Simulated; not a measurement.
**TiCuS2: one geometry, two states**

An SCF can end in more than one state. Here TiCuS2, a structure type of another compound, with these elements put in, is run from each state found earlier: which lies lowest, and what else changes?

Computed, not measured: unnamed code, DFT, r2SCAN, with U_eff = 1.51 eV on Cu d, U_eff = 6.02 eV on Ti d, plane waves, PAW.

## 1. The system as given

The structure is trigonal, space group R3m (No. 160). Conventional cell: a = 3.486 Å, b = 3.486 Å, c = 18.707 Å, α = 90.00°, β = 90.00°, γ = 120.00°. Around S (site symmetry 3m) lie 1 Cu at 2.18 Å and 3 Ti at 2.38 Å. S (site symmetry 3m) is surrounded by 3 Cu at 2.43 Å and 3 Ti at 2.46 Å. Cu (site symmetry 3m) is surrounded by 4 S at 2.18 to 2.43 Å. Around Ti (site symmetry 3m) lie 6 S at 2.38 to 2.46 Å.

Symmetry-reduced, conventional setting; the input below types the cell that was run:

```cif
data_structure
_symmetry_space_group_name_H-M 'R3m:H'
_symmetry_Int_Tables_number 160
_cell_length_a 3.4859
_cell_length_b 3.4859
_cell_length_c 18.7072
_cell_angle_alpha 90.000
_cell_angle_beta 90.000
_cell_angle_gamma 120.000
_cell_volume 196.87
loop_
_atom_site_label
_atom_site_type_symbol
_atom_site_symmetry_multiplicity
_atom_site_Wyckoff_symbol
_atom_site_fract_x
_atom_site_fract_y
_atom_site_fract_z
_atom_site_occupancy
S1 S 3 a 0.00000 0.00000 0.26500 1
S2 S 3 a 0.66667 0.33333 0.07543 1
Cu1 Cu 3 a 0.00000 0.00000 0.14830 1
Ti1 Ti 3 a 0.00000 0.00000 0.00000 1
```

The states: A, Ti4 down (collinear spin); B, no atom with a moment over 0.3 μB (no spin polarisation). Each run reads its own saved solution as saved_state.

## 2. Run from state A

Contents of input.yaml:

```yaml
crystal:
  lattice:
    - [1.74297218, 3.01891571, 0.0]
    - [-1.74297218, 3.01891571, 0.0]
    - [0.0, -2.01260717, 6.23572504]
  atoms:
    - { symbol: S, position: [0.735, 0.735, 0.205], spin: 0.0 }
    - { symbol: S, position: [0.2579, 0.2579, 0.7737], spin: 0.0 }
    - { symbol: Cu, position: [0.8517, 0.8517, 0.5551], spin: 1.0 }
    - { symbol: Ti, position: [0.0, 0.0, 0.0], spin: -1.0 }
  symmetry: { detect: false, time_reversal: true }
kpoints:
  mp_grid: { grid: [6, 6, 6], shift: [0, 0, 0] }
  band_path:
    path:
      - [0.0, 0.0, 0.0]
      - [0.0, 0.0, -0.5]
      - [0.31597157, -0.31597157, -0.5]
      - [0.36805693, -0.31597158, -0.18402842]
      - [5.0e-08, -0.49999999, -3.0e-07]
      - [0.0, 0.0, 0.0]
      - [0.34201425, -0.34201425, 0.0]
      - [0.34201425, -0.31597158, -0.34201421]
      - [0.49999999, -5.0e-08, -0.4999997]
      - [0.0, 0.0, 0.0]
    npoints: 6
magnetization:
  spin_polarized: true
scf:
  occupations: { method: fermi_dirac, width: 0.0284 }
  lower_state_search: "off"
  max_iter: 200
hamiltonian:
  pseudopotentials: { kind: paw }
  xc: r2scan
  hubbard:
    projectors: all-electron-ortho-atomic
    sites:
      - { species: Cu, l: d, u_eff: 1.51 }
      - { species: Ti, l: d, u_eff: 6.02 }
basis:
  ecutwfc: 500
  fft_grid_basis: typed
output:
  forces: true
  stress: true
  eigenvalues: true
  bader: true
  populations: true
  elf: true
  write_potential: true
  volumetric_format: npy
  dos:
    e_range: [-12, 8]
    de: 0.05
    projected: { site_lists: { Cu: [Cu], S: [S], Ti: [Ti] } }
checkpoint:
  read: saved_state
```

Standard output (excerpt; [...] marks lines left out):

```text
Warning: RAYON_NUM_THREADS=1 ignored (pool sized by the plan → 1); use --threads N
S: projections on atomic orbitals take those of the free atom [Ne] 3s2 3p4, of charge +0.00 (hamiltonian.pseudopotentials.projection_atoms); the dataset's partial waves leave at most 1.6e-7 of an orbital's norm unspanned inside its sphere
Cu: projections on atomic orbitals take those of the free atom [Ne] 3s2 3p6 3d10 4s1, of charge +0.00 (hamiltonian.pseudopotentials.projection_atoms); the dataset's partial waves leave at most 2.0e-6 of an orbital's norm unspanned inside its sphere
Ti: projections on atomic orbitals take those of the free atom [Ne] 3s2 3p6 3d2 4s2, of charge +0.00 (hamiltonian.pseudopotentials.projection_atoms); the dataset's partial waves leave at most 4.1e-7 of an orbital's norm unspanned inside its sphere
[...]
Pseudopotentials: kind: paw
Pseudopotential: S, paw, valence charge 6, recommended cutoff 500 eV (meta_gga), S.paw
Pseudopotential: Cu, paw, valence charge 19, recommended cutoff 500 eV (meta_gga), Cu.paw
Pseudopotential: Ti, paw, valence charge 12, recommended cutoff 500 eV (meta_gga), Ti.paw
Functional definition: r2SCAN
[...]
Crystal: 4 atoms, lattice volume = 65.623 Å³
Basis set: ecut = 500 eV, 1661 PW (Γ), exchange–correlation on 108×108×192 points (64 copies of the dense FFT grid, shifted against one another)
Bands: 27, of which v1, the nominal top of the filled ones, is band 22 counted from 1 (21 counted from 0)
[...]
Magnetization: -1.0000 μB (21.0000 up, 22.0000 down)
Absolute magnetization: 1.1783 μB (∫|ρ↑−ρ↓|, with the PAW one-centre terms)
Spin contamination: 0.0154 ħ² per cell (⟨S²⟩ above its minimum at these occupations)
Per-site moments (μB) at R_I (Å): [(0.02825158881737971, 0.9005400263080265), (0.02065184523109756, 1.0026994146540533), (0.008151085070252802, 0.9005400263080265), (-0.852146587633085, 0.9835084398867283)]
Free energy (F): -10947.138035 eV
[...]
E sigma→0 (E₀):  -10947.138035 eV
Fermi energy:    10.904382 eV
[...]
--- Forces (eV/Å), atoms counted from 1 ---
  atom   1  S     -0.08193006     0.04835527     1.80516253
  atom   2  S      0.05320647    -0.03163071    -2.07823604
  atom   3  Cu    -0.03447709     0.02050766     0.12094817
  atom   4  Ti     0.06322053    -0.03722249     0.15211696
[...]
--- Stress (GPa, compression-positive) ---
       16.416038      -1.120405      -0.595402
       -1.120641      15.075509       0.352510
       -0.595390       0.352487      13.823542
  P = ⅓ Tr σ = 15.1050 GPa (151.050 kbar)
--- Band table (eV; the first three rows and the last of 224) ---
[... band rows left out ...]
[...]
Occupation matrices written to <dir>
--- Löwdin populations: 4 sites ---
  site symbol       q [e]    m [muB]
     0      S      6.6193     0.0578
     1      S      6.7159     0.0369
     2     Cu     18.4265     0.0014
     3     Ti     10.9891    -1.0794
  spilling = 0.005794 (of n_electrons = 43.000000)
--- Bader charges: 4 sites ---
  site symbol  charge [e]  shift [e]    m [muB]
     0      S     -1.1565     0.0008    -0.0178
     1      S     -1.1895     0.0018    -0.0234
     2     Cu      0.5137     0.0003     0.0006
     3     Ti      1.8323     0.0008    -0.9594
  estimated error of the sums over rays = 5.2e-4 e
```

Wall time 3.7 min (1 thread of an Arm CPU, shared host); peak memory 0.86 GiB.

## 3. What state A looks like

Counts of states in windows (eV from the Fermi level; tetrahedra), total and projected:

| from | to | total | up | down | Cu d | S p | Ti d |
| --- | --- | --- | --- | --- | --- | --- | --- |
| -8.0 | -7.0 | 0.38 | 0.01 | 0.37 | 0.02 | 0.21 | 0.11 |
| -7.0 | -6.0 | 2.08 | 0.98 | 1.10 | 0.15 | 1.37 | 0.22 |
| -6.0 | -5.0 | 2.60 | 1.36 | 1.23 | 0.34 | 1.71 | 0.33 |
| -5.0 | -4.0 | 4.98 | 2.38 | 2.60 | 1.40 | 2.88 | 0.56 |
| -4.0 | -3.0 | 2.74 | 1.27 | 1.48 | 1.09 | 1.16 | 0.43 |
| -3.0 | -2.0 | 6.12 | 2.99 | 3.14 | 4.67 | 0.90 | 0.36 |
| -2.0 | -1.0 | 3.84 | 1.92 | 1.92 | 2.03 | 1.35 | 0.29 |
| -1.0 | 0.0 | 0.26 | 0.09 | 0.17 | 0.08 | 0.15 | 0.01 |
| 0.0 | 1.0 | 0.02 | 0.00 | 0.02 | 0.00 | 0.00 | 0.02 |
| 1.0 | 2.0 | 1.17 | 0.25 | 0.92 | 0.01 | 0.08 | 0.87 |
| 2.0 | 3.0 | 3.10 | 1.35 | 1.75 | 0.04 | 0.34 | 2.18 |

On the mesh the valence top lies at -0.56 eV and the conduction bottom at 0.54 eV on this scale.

By element, from the tables in the log (a charge is positive for electrons lost): Löwdin charges also hold the electrons that the projection spills.

| element | atoms | Bader charge (e) | Bader volume (Å³) | Löwdin charge (e) | Bader moment, size (μB) |
| --- | --- | --- | --- | --- | --- |
| S | 2 | -1.19 to -1.16 | 20.4 to 22.6 | -0.72 to -0.62 | 0.02 |
| Cu | 1 | +0.51 | 14.0 | +0.57 | 0.00 |
| Ti | 1 | +1.83 | 8.7 | +1.01 | 0.96 |

The Löwdin projection spills 0.6 % of the electrons and depends on the orbitals chosen; where it disagrees with Bader's partition, neither is an observable.

Eigenvalues of the corrected shells' occupation matrices:

| atom | shell | spin | eigenvalues |
| --- | --- | --- | --- |
| Cu3 | d | up | 0.97 0.98 0.98 0.99 0.99 |
| Cu3 | d | down | 0.97 0.98 0.98 0.99 0.99 |
| Ti4 | d | up | 0.06 0.07 0.08 0.25 0.25 |
| Ti4 | d | down | 0.08 0.09 0.28 0.34 0.98 |

The main site moments: Ti4 down.

## 4. State B: the run

Contents of input.yaml:

```yaml
crystal:
  lattice:
    - [1.74297218, 3.01891571, 0.0]
    - [-1.74297218, 3.01891571, 0.0]
    - [0.0, -2.01260717, 6.23572504]
  atoms:
    - { symbol: S, position: [0.735, 0.735, 0.205] }
    - { symbol: S, position: [0.2579, 0.2579, 0.7737] }
    - { symbol: Cu, position: [0.8517, 0.8517, 0.5551] }
    - { symbol: Ti, position: [0.0, 0.0, 0.0] }
kpoints:
  mp_grid: { grid: [6, 6, 6], shift: [0, 0, 0] }
magnetization:
  spin_polarized: false
scf:
  occupations: { method: fermi_dirac, width: 0.0284 }
  lower_state_search: "off"
  max_iter: 200
hamiltonian:
  pseudopotentials: { kind: paw }
  xc: r2scan
  hubbard:
    projectors: all-electron-ortho-atomic
    sites:
      - { species: Cu, l: d, u_eff: 1.51 }
      - { species: Ti, l: d, u_eff: 6.02 }
basis:
  ecutwfc: 500
  fft_grid_basis: typed
output:
  forces: true
  stress: true
  eigenvalues: true
  bader: true
  populations: true
  elf: true
  write_potential: true
  volumetric_format: npy
  dos:
    e_range: [-12, 8]
    de: 0.05
    projected: { site_lists: { Cu: [Cu], S: [S], Ti: [Ti] } }
checkpoint:
  read: saved_state
```

Standard output (excerpt; [...] marks lines left out):

```text
Warning: crystal.lattice misses the space group found at crystal.symmetry.tolerance 1.0e-5 in a digit that the deck types, which is why this is a warning: making the lattice exact moves one of its numbers by a whole unit of that number's last typed decimal, or more. The operation that it [...]
Warning: RAYON_NUM_THREADS=1 ignored (pool sized by the plan → 1); use --threads N
S: projections on atomic orbitals take those of the free atom [Ne] 3s2 3p4, of charge +0.00 (hamiltonian.pseudopotentials.projection_atoms); the dataset's partial waves leave at most 1.6e-7 of an orbital's norm unspanned inside its sphere
Cu: projections on atomic orbitals take those of the free atom [Ne] 3s2 3p6 3d10 4s1, of charge +0.00 (hamiltonian.pseudopotentials.projection_atoms); the dataset's partial waves leave at most 2.0e-6 of an orbital's norm unspanned inside its sphere
[...]
Free energy (F): -10945.540214 eV
[...]
E sigma→0 (E₀):  -10945.537388 eV
Entropy (-TS):   -0.005653 eV (-1.413 meV/atom)
Fermi energy:    11.579072 eV
[...]
--- Forces (eV/Å), atoms counted from 1 ---
  atom   1  S      0.00000000     0.00000037     1.40829344
  atom   2  S      0.00000000    -0.00000038    -1.42257322
  atom   3  Cu     0.00000000     0.00000004     0.14269756
  atom   4  Ti    -0.00000000    -0.00000003    -0.12816148
[...]
--- Stress (GPa, compression-positive) ---
        7.964321       0.000000      -0.000000
       -0.000000       7.964321       0.000000
        0.000000       0.000000       9.818061
  P = ⅓ Tr σ = 8.5822 GPa (85.822 kbar)
--- Band table (eV; the first three rows and the last of 32) ---
[... band rows left out ...]
[...]
Occupation matrices written to <dir>
--- Löwdin populations: 4 sites ---
  site symbol       q [e]
     0      S      6.5308
     1      S      6.6250
     2     Cu     18.4323
     3     Ti     11.1283
  spilling = 0.006593 (of n_electrons = 43.000000)
--- Bader charges: 4 sites ---
  site symbol  charge [e]  shift [e]
     0      S     -1.1515     0.0007
     1      S     -1.1835     0.0019
     2     Cu      0.5047     0.0004
     3     Ti      1.8304     0.0008
  estimated error of the sums over rays = 4.8e-4 e
```

Wall time 64 s (1 thread, shared host); peak memory 0.53 GiB.

## 5. State B: levels and charges

States per cell by energy window, from dos.tsv and pdos.tsv (tetrahedra; eV from the Fermi level):

| from | to | total | Cu d | S p | Ti d |
| --- | --- | --- | --- | --- | --- |
| -8.0 | -7.0 | 1.78 | 0.13 | 1.21 | 0.12 |
| -7.0 | -6.0 | 2.37 | 0.25 | 1.69 | 0.19 |
| -6.0 | -5.0 | 4.58 | 1.19 | 2.79 | 0.47 |
| -5.0 | -4.0 | 2.98 | 0.95 | 1.68 | 0.28 |
| -4.0 | -3.0 | 5.93 | 4.77 | 0.74 | 0.27 |
| -3.0 | -2.0 | 3.91 | 2.30 | 1.14 | 0.29 |
| -2.0 | -1.0 | 0.44 | 0.17 | 0.23 | 0.03 |
| -1.0 | 0.0 | 0.79 | 0.02 | 0.06 | 0.63 |
| 0.0 | 1.0 | 2.04 | 0.03 | 0.23 | 1.62 |
| 1.0 | 2.0 | 2.80 | 0.03 | 0.24 | 2.11 |

The bands computed are complete only to about 2.4 eV above the Fermi level.

Gathered by element (positive charge: electrons given up): Löwdin charges also hold the electrons that the projection spills.

| element | atoms | Bader charge (e) | Bader volume (Å³) | Löwdin charge (e) |
| --- | --- | --- | --- | --- |
| S | 2 | -1.18 to -1.15 | 20.3 to 22.5 | -0.62 to -0.53 |
| Cu | 1 | +0.50 | 14.1 | +0.57 |
| Ti | 1 | +1.83 | 8.7 | +0.87 |

The Löwdin projection spills 0.7 % of the electrons and depends on the orbitals chosen; where it disagrees with Bader's partition, neither is an observable.

Occupation eigenvalues of the Hubbard shells:

| atom | shell | spin | eigenvalues |
| --- | --- | --- | --- |
| Cu3 | d | each | 0.97 0.98 0.98 0.99 0.99 |
| Ti4 | d | each | 0.12 0.21 0.21 0.39 0.39 |

## 6. Comparison

| state | free energy (meV/atom) | largest site moment (μB) | size of the net moment (μB/cell) | gap (eV) | pressure (GPa) | largest force (eV/Å) | SCF cycles |
| --- | --- | --- | --- | --- | --- | --- | --- |
| A | 0.0 | 0.85 | 1.00 | 1.10 | 15.1 | 2.08 | 12 |
| B | 399.5 | – | – | metal | 8.6 | 1.42 | 9 |

**Reading.** State A wins by 399.5 meV per atom over B. They differ in kind: A is gapped, B is a metal. The atoms are far from rest (forces to 2.1 eV/Å), so order and character hold for this geometry alone. At the same volume their pressures differ by 6.5 GPa, the state with the larger moments having the higher pressure, so it wants the larger volume. Not all runs allow spin: where it is off, the gap in energy is mostly the cost of forbidding moments, not two ends of one search.

Caveats: an odd count of electrons without spin polarisation forces a partly filled band; the k mesh is coarse for a cell without a gap.
